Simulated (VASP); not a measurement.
Something may be wrong with this VASP 6.6.1 calculation of BiPd.

The input run.py:

```python
from ase import Atoms
from ase.calculators.vasp import Vasp

atoms = Atoms(
    ['Bi', 'Pd'],
    cell=[[0.0, 2.90791715, 2.90791715], [2.90791715, 0.0, 2.90791715], [2.90791715, 2.90791715, 0.0]],
    scaled_positions=[[0.5, 0.5, 0.5], [0.0, 0.0, 0.0]],
    pbc=True,
)
calc = Vasp(
    directory='calc',
    xc='pbesol',
    pp='PBE',
    setups='recommended',
    prec='Accurate',
    encut=520,
    ediff=1e-07,
    ismear=1,
    sigma=0.1,
    lreal=False,
    lasph=True,
    nelm=71,
    algo='Fast',
    isif=2,
    lwave=False,
    lcharg=False,
    ibrion=1,
    nsw=30,
    ediffg=-0.02,
    potim=2.0,
    kpts=[8, 8, 8],
    gamma=True,
)
atoms.calc = calc

print('energy (eV):', atoms.get_potential_energy())
print('free energy (eV):', atoms.get_potential_energy(force_consistent=True))
print('forces (eV/A):')
print(atoms.get_forces())
print('stress (eV/A^3, Voigt):', atoms.get_stress())
print('Fermi level (eV):', calc.get_fermi_level())
print('cell (A, degrees):', atoms.cell.cellpar())
print('volume (A^3):', atoms.get_volume())
print('scaled positions:')
print(atoms.get_scaled_positions())
```

Potentials or basis: VASP PAW PBE potentials, release 64 (Bi_d, Pd).

Launch:

```console
$ python run.py
```

Output:

```text
energy (eV): -10.39755889
free energy (eV): -10.39838404
forces (eV/A):
[[ 0.  0.  0.]
 [-0. -0. -0.]]
stress (eV/A^3, Voigt): [ 0.04752221  0.04752221  0.04752221 -0.         -0.         -0.        ]
Fermi level (eV): None
cell (A, degrees): [ 4.11241587  4.11241587  4.11241587 60.         60.         60.        ]
volume (A^3): 49.17859103550967
scaled positions:
[[0.5 0.5 0.5]
 [0.  0.  0. ]]
```

OUTCAR:

```text
ENCUT = 520.000000
   POTIM = 2.000000
   EDIFF = 1.00e-07
[... 696 lines left out ...]
  energy  without entropy=      -10.3959085823  energy(sigma->0) =      -10.39755889

 reached required accuracy - stopping structural energy minimisation
```

**Question.** What happened, and what is wrong with the input?

**Answer.** The run converged. The input holds a flaw that was put in on purpose: ionic step far too long (POTIM = 2; IBRION = 1). The program doesn't stop on it, so the numbers can't be trusted though the run ends normally.

Time and hardware: the PBEsol relaxation behind this (2 atoms in its input) took 18 s (wall time) on one MPI rank of Intel Xeon 6975P-C (Granite Rapids). The host was shared with other jobs.
